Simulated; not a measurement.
**PaTe (rocksalt structure)**

Computed with an electronic-structure code (plane waves, PAW, 420 eV cutoff): PBE+U (U_eff = 3 eV on Pa 5f), scalar-relativistic, collinear spin, Γ-centred 8×8×8 mesh, 0.05 eV Gaussian smearing. The datasets are the program's generated set soft_2.

```
CELL_PARAMETERS angstrom
0.00000 3.18923 3.18923
3.18923 0.00000 3.18923
3.18923 3.18923 0.00000
ATOMIC_POSITIONS crystal
Pa 0.50000 0.50000 0.50000
Te 0.00000 0.00000 0.00000
```

The cell was built from a prototype; rock salt is the usual structure of such lanthanide and actinide compounds.

Magnetic state: ferromagnetic, site spin moments Pa 1.67 μB.

The cell above was scaled in volume, with the cubic shape held. Energies are counted from the cell above.

Cell and atoms are those of this level's equilibrium.

The electronic state has lower symmetry than the lattice and leaves a non-hydrostatic stress of up to 1.1 GPa in this cell.

```tsv
V (Å³/atom)	ΔE (meV/atom)	P (GPa)	largest moment (μB)
30.65	18.3	3.5	1.57
31.14	9.3	2.4	1.60
31.79	2.1	1.1	1.63
32.44	0.0	0.0	1.67
33.09	2.2	-1.1	1.70
33.74	8.7	-2.1	1.72
34.71	25.7	-3.4	1.75
35.68	?	?	?
```

Problem. Fill in the withheld row.

Solution. ΔE (meV/atom): 50.0, P (GPa): -4.4, largest moment (μB): 1.79.

Problem. What do the points give for the equilibrium volume, the bulk modulus and its pressure derivative (third-order Birch–Murnaghan)?

Solution. V0 = 32.42 Å³/atom, B0 = 56 GPa, B0′ = 3.5.

B0·V0 = 56.5 GPa × 32.42 Å³ = 11.43 eV/atom sets the scale: near the minimum ΔE ≈ ½ B0 V0 x², with x = V/V0 − 1, and a pressure of 0.6 GPa squeezes the volume by about 1 %. At the ends of the curve: x = −5.4 % predicts 16.9 meV/atom and the run gives 18.3; x = +10.1 % predicts 57.9 meV/atom and the run gives 50.0. The curve is steeper than the parabola on the compressed side and flatter on the expanded side: the bulk modulus rises with pressure.

The moment grows with the volume: wider spacing narrows the bands, and exchange then polarises them more fully.

With a Hubbard U or exact exchange the result depends on the state in which the open shell ends, and a lower one can't be excluded. For elements this heavy, spin–orbit coupling would shift levels and gaps; it isn't included here. The order of the orbitals lowers the symmetry, along an axis that is one of several equivalent ones. Site moments are of spin, integrated over atomic spheres. A U this large suits insulating oxides and halides; in metallic or weakly ionic compounds it tends to overlocalise the f shell and to swell the cell, often by several per cent. Moments, order and f weight that it makes in a metal aren't predictions. No antiparallel order was tried.

Cost: 8 of the runs behind this (inputs of 2 atoms) took 17 to 51 s of wall time each (median 23 s), on 2 threads of Arm Neoverse V2 (where recorded). Launch command of the longest: `dft run input.yaml --threads 2 --pin off --max-ram 2662MiB --backend cpu --events-out ev --progress --plain --runs-dir out`. Some hosts were shared with other jobs. The program was a development build.
